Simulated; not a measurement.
Theory: DFT PBE, scalar-relativistic, plane waves, PAW. All cells share a 420 eV cutoff and Γ-centred k meshes spaced at most about 0.3 Å⁻¹ (about 0.25 or finer for metals, 2π included). No spin polarisation.

These are static total energies at zero pressure.

Task: Which of these relaxed structures of LiBi3 is the lowest in energy?
A.

```
Li Bi
1.0
     5.20874    0.00000    0.00000
     0.00000    5.20874    0.00000
     0.00000    0.00000    5.20874
Li Bi
1 3
Direct
  0.00000 0.00000 0.00000
  0.50000 0.00000 0.00000
  0.00000 0.50000 0.00000
  0.00000 0.00000 0.50000
```

B.

```
Li Bi
1.0
     6.30648    0.00000    0.00000
     0.00000    6.30648    0.00000
     0.00000    0.00000    3.23791
Li Bi
1 3
Cartesian
  3.1532 3.1532 1.6190
  0.0000 0.0000 0.0000
  0.0000 3.1532 0.0000
  3.1532 0.0000 0.0000
```

C.

```
Li Bi
1.0
     6.95419    0.00000    0.00000
    -3.47709    6.02250    0.00000
     0.00000    0.00000    5.54462
Li Bi
2 6
Cartesian
  0.0000 4.0150 1.3862
  3.4771 2.0075 4.1585
  3.4771 3.9378 1.3862
  -1.6717 4.9802 4.1585
  1.8054 1.0423 1.3862
  0.0000 2.0847 4.1585
  5.1488 1.0423 1.3862
  1.6717 4.9802 4.1585
```

Result: C. The next of these, B, lies 75 meV/atom higher. Forms: C Ni3Sn (D0_19) type, P6_3/mmc; B P4/mmm; A ReO3 type, Pm-3m. Counting all near atoms (those within 1.25 times the shortest distance at each site; a slash parts the counts of unlike sites): C has Li 12, Bi 12; B has Li 10, Bi 6/8; A has Li 6, Bi 2. All come from invented guesses.

Spin–orbit coupling, which can matter for Bi, is left out. Cells relaxed within their symmetry can be saddle points. Some types were kept out of the candidates beforehand, so the set may lack a known form.
